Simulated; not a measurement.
## fluorite-structured PbI₂

Method: PBE, scalar-relativistic; no spin polarisation; PAW, 420 eV, Γ-centred 8×8×8 mesh, 0.05 eV Gaussian smearing; PAW files: the program's generated set soft_2.

```
Pb I
1.0
     0.00000    3.98260    3.98260
     3.98260    0.00000    3.98260
     3.98260    3.98260    0.00000
Pb I
1 2
Direct
  0.00000 0.00000 0.00000
  0.25000 0.25000 0.25000
  0.75000 0.75000 0.75000
```

The start was a prototype's sites filled with these elements. The Crystallography Open Database lists the compound in space groups P-3m1, R-3m, P63mc, so this is a trial structure.

The cell is relaxed to zero pressure at this level.

Path: Γ–X–U | K–Γ–L–W–X, with Γ = (0.000, 0.000, 0.000), X = (0.500, 0.000, 0.500), U = (0.625, 0.250, 0.625), K = (0.375, 0.375, 0.750), L = (0.500, 0.500, 0.500), W = (0.500, 0.250, 0.750) in reciprocal vectors of the calculation's cell.

Bands as a text map, energy in eV from the Fermi level (dashes), each leg drawn with the same width:
```
  4.86 |*     *****     **     **                    ***
  4.57 |                                                
  4.29 |                                                
  4.00 |                                                
  3.71 |                                                
  3.43 |                                                
  3.14 |       *                                      **
  2.86 |      * ******                ****        ***** 
  2.57 |     *      *******          *    ***   ****    
  2.29 |    *           ** *          ***********       
  2.00 |   *         ***  *         **           **     
  1.71 |            *      **      *               *    
  1.43 |  *       **        **    *                 *   
  1.14 |**    ****           *****                   ***
  0.86 |  ****                                          
  0.57 |                                                
  0.29 |                                                
  0.00 |------------------------------------------------
 -0.29 |                                                
 -0.57 |                                                
 -0.86 |      ***********                     **********
 -1.14 |     *******     **                 **   *******
 -1.43 |    **    ******   *      ***********       *   
 -1.71 |  ***       **  * ****   *        *        *    
 -2.00 |***           ** *    *****      ****     *     
 -2.29 |   **       ***** *  *     *******   ******     
 -2.57 |  *  *******     * **                    * *****
 -2.86 |**                ** ******    *  *******       
        Γ      X      UK       Γ       L       W       X
```

(1) By these bands, is it a metal or an insulator, and if it has a gap, where are the band edges on this path?

Answer:

(1) An insulator with a gap of 1.68 eV on the path, the valence band topping at X and the conduction band bottoming between Γ and X; the smallest direct gap is 1.92 eV.

Within 0.6 eV of the edges the projected states are 97 % I 5p at the top of the valence band and 81 % Pb 6p at the bottom of the conduction band. Crossing the gap moves an electron from the anion's filled p shell to the metal's empty orbitals, as in polar semiconductors.

Run time: 39 s on 2 threads of Arm Neoverse N1, on a shared host, peak memory 0.51 GiB.

Semilocal functionals underestimate band gaps, commonly by a third or more. For elements this heavy, spin–orbit coupling would shift levels and gaps; it isn't included here.
